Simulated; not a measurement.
MoOTe (Janus 2H monolayer) was relaxed with 5 functionals in a PAW code, cell and atoms free, the symmetry of the start kept (meshes: PBE 12×12×1, r2SCAN 12×12×1, PBEsol 12×12×1, LDA 12×12×1, HSE06 6×6×1). Note: simulated data, non-magnetic, for a generated structure that need not be the stable one.

The HSE06 result:
```xyz
3
Lattice="3.1551 0.0000 0.0000 -1.5775 2.7324 0.0000 0.0000 0.0000 30.4332" Properties=species:S:1:pos:R:3 pbc="T T F"
Mo    0.0000    1.8216    9.3019
O     1.5775    0.9108   10.3335
Te    1.5775    0.9108    7.3646
```
Periodic in the plane only; c spans the vacuum.

In-plane lattice: a = 3.155 Å, b = 3.155 Å, γ = 120.0°; thickness between the outer nuclei 2.97 Å. Mo is surrounded by 3 O at 2.09 Å and 3 Te at 2.66 Å; O is surrounded by 3 Mo at 2.09 Å; Te is surrounded by 3 Mo at 2.66 Å and 6 Te at 3.16 Å.

Question: What lattice does PBEsol give?

Answer: a = 3.151 Å; the area differs by -0.3 % from HSE06's. Mo has 3 O at 2.09 Å and 3 Te at 2.68 Å; O has 3 Mo at 2.09 Å; Te has 3 Mo at 2.68 Å and 6 Te at 3.15 Å.

Question: What lattice does r2SCAN give?

Answer: a = 3.182 Å; the area differs by +1.7 % from HSE06's. Around Mo lie 3 O at 2.11 Å and 3 Te at 2.68 Å; around O lie 3 Mo at 2.11 Å; around Te lie 3 Mo at 2.68 Å and 6 Te at 3.18 Å.

Question: Held at the r2SCAN cell, what mean stress do LDA and PBE find, and does its sign point to their own minimum?

Answer: Yes. LDA -4.03 N/m, and its relaxed area is -3.1 % from r2SCAN's; PBE +1.16 N/m, and its relaxed area is +0.7 % from r2SCAN's. Compression counts positive, so a positive stress asks for a larger cell.
